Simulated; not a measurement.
Level of theory: DFT PBE, scalar-relativistic, plane waves, PAW. Cutoff 420 eV, Γ-centred meshes of about 0.25 Å⁻¹ or finer for metals and 0.3 Å⁻¹ for insulators (2π included), Gaussian smearing. No spin polarisation.

A search over trial structures of In2SiH2 gave this relaxed cell.

```
CELL_PARAMETERS angstrom
-2.46493 2.46493 3.43017
2.46493 -2.46493 3.43017
2.46493 2.46493 -3.43017
ATOMIC_POSITIONS crystal
In 0.75000 0.25000 0.50000
In 0.25000 0.75000 0.50000
Si 0.00000 0.00000 0.00000
H 0.55589 0.55589 0.00000
H 0.44411 0.44411 0.00000
```

**Question.** Does it survive phonon and random-displacement tests?

**Answer.** As far as tested, yes. The phonons on a 2×2×2 q mesh of the computed 5-atom cell show no imaginary mode. (Phonon run: 10×10×10 k mesh, Gaussian smearing of 0.10 eV.) After random moves of the atoms it relaxes back. The optical modes at Γ run from 78 to 3941 cm⁻¹. In is surrounded by 4 H at 2.80 Å and 4 Si at 3.00 Å; around Si lie 8 In at 3.00 Å and 2 H at 3.05 Å; H is surrounded by 1 H at 0.77 Å, 4 In at 2.80 Å and 1 Si at 3.05 Å. The phonon run warned that its eigensolver hadn't fully converged.

Phonons of metals hang on the k mesh and the smearing.

Wall time of the runs, where recorded: PBE cell relaxation (5 atoms), 45 s on one thread; PBE phonon run, 6.6 min on 3 threads. They ran on Arm Neoverse V1. This isn't a like-for-like benchmark. The hosts were shared with other jobs. The program was a development build.
